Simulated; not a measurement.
## What a trial cell of TeRu4Rh relaxes into

Theory: DFT PBE, scalar-relativistic, plane waves, PAW. Cutoff 420 eV, Γ-centred k mesh, Gaussian smearing, no spin polarisation in the final step.

TeRu4Rh was placed on the sites of a reported MgInCu4 cell (F-43m, No. 216), with Rh in place of Mg, Te in place of In, Ru in place of Cu, at a guessed volume.

```
Te Ru Rh
1.0
     0.00000    3.58526    3.58526
     3.58526    0.00000    3.58526
     3.58526    3.58526    0.00000
Te Ru Rh
1 4 1
Direct
  0.75000 0.75000 0.75000
  0.37500 0.87500 0.37500
  0.37500 0.37500 0.87500
  0.37500 0.37500 0.37500
  0.87500 0.37500 0.37500
  0.00000 0.00000 0.00000
```

Cell and atoms relax at zero pressure; the relaxation can't lower the symmetry of the start. After a coarse first stage the cell is made exact in the group found at 0.06 Å.

Formation energies are uncorrected and refer to the elements' standard structures at the same level.

(1) Which crystal results?

(2) What are its volume, energy, density and gap?

Answers

(1) It keeps F-43m (No. 216). Conventional cell: a = 7.286 Å. Te has 12 Ru at 3.02 Å and 4 Rh at 3.15 Å; around Ru lie 6 Ru at 2.55–2.60 Å, 3 Rh at 3.02 Å and 3 Te at 3.02 Å; Rh has 12 Ru at 3.02 Å and 4 Te at 3.15 Å.

```xyz
6
Lattice="0.0000 3.6430 3.6430 3.6430 0.0000 3.6430 3.6430 3.6430 0.0000" Properties=species:S:1:pos:R:3 pbc="T T T"
Te    5.4645    5.4645    5.4645
Ru    4.5617    4.5617    2.7244
Ru    4.5617    2.7244    4.5617
Ru    2.7244    4.5617    4.5617
Ru    2.7244    2.7244    2.7244
Rh    0.0000    0.0000    0.0000
```

(2) The volume per atom is 16.12 Å³, the density is 10.90 g/cm³ and the energy over the elements is 0.73 eV/atom. The gap on the 10×10×10 mesh is 0 eV (a metal).

The final run used a 10×10×10 mesh on its 6-atom cell and 0.10 eV smearing. The k mesh leaves about 4 meV/atom of noise in metals. Spin–orbit coupling is left out. Symmetry constrained the relaxation, so the result can be a saddle point. The steps took about 2.5 core-minutes in all.